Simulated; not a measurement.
LaSe₂, relaxed from a AuTe2-type start to space group I4/mmm (read at 0.02 Å)

The computed numbers are results of PBEsol, scalar-relativistic (no spin polarisation) in a plane-wave PAW code at 420 eV, Γ-centred 8×8×6 mesh, 0.05 eV Gaussian smearing. The datasets are the program's generated set soft_2.

Space group I4/mmm (No. 139). a = 4.708 Å, b = 4.708 Å, c = 7.738 Å, α = 90.00°, β = 90.00°, γ = 90.00°
```json
{"atom": "La", "site": "2a", "symmetry": "4/mmm", "x": "0.0000", "y": "0.0000", "z": "0.0000"}
{"atom": "Se", "site": "4d", "symmetry": "-4m2", "x": "0.5000", "y": "0.0000", "z": "0.2500"}
```

The structure was built from a prototype; whether the compound forms in it isn't claimed.

The cell above was scaled in volume, and shape and atoms were relaxed at each volume within its symmetry. Energies are counted from the cell above.

Cell and atoms are those of this level's equilibrium.

| V (Å³/atom) | ΔE (meV/atom) | P from the stress (GPa) |
| --- | --- | --- |
| 27.436 | 8.96 | 2.61 |
| 28.008 | 2.15 | 1.24 |
| 28.579 | 0.00 | 0.01 |
| 29.151 | 2.04 | -1.12 |
| 29.722 | 7.85 | -2.12 |

Q: Do the energies and the pressures agree? Compare −ΔE/ΔV between neighbouring points (1 meV/Å³ = 0.1602 GPa) with the mean of their pressures.

A: 
```
interval (Å³/atom)  −ΔE/ΔV (GPa)  mean P (GPa)
    27.44 to 28.01           1.9           1.9
    28.01 to 28.58           0.6           0.6
    28.58 to 29.15          -0.6          -0.6
    29.15 to 29.72          -1.6          -1.6
```
They differ by 0.02 GPa at most.

Q: What do the two routes give for V0, B0 and B0′?

A: A third-order Birch–Murnaghan fit of the energies: V0 = 28.58 Å³/atom, B0 = 59 GPa, B0′ = 4.3. A polynomial of P in ln V, with B = −dP/d ln V at P = 0: V0 = 28.58 Å³/atom, B0 = 59 GPa, B0′ = 4.2.

B0·V0 = 58.7 GPa × 28.58 Å³ = 10.47 eV/atom sets the scale: near the minimum ΔE ≈ ½ B0 V0 x², with x = V/V0 − 1, and a pressure of 0.6 GPa squeezes the volume by about 1 %. At the ends of the curve: x = −4.0 % predicts 8.3 meV/atom and the run gives 9.0; x = +4.0 % predicts 8.4 meV/atom and the run gives 7.8. The curve is steeper than the parabola on the compressed side and flatter on the expanded side: the bulk modulus rises with pressure.

These numbers lack spin–orbit coupling. The cell is a metal with an odd number of electrons, and spin polarisation wasn't tried. A displaced or strained copy of the relaxed cell lay 1.3 meV/atom lower, so the structure isn't a true minimum at this level, unless the mesh, which matters in a metal, makes it so.

Wall time of the runs with 3 atoms in the input, where recorded: PBEsol single point (2 runs), 10 to 26 s each; PBEsol fixed-volume relaxation (4 runs), 14 to 26 s each. They ran on 4 threads (processor not recorded). The times give a sense of scale, and aren't a controlled comparison. The program was a development build.
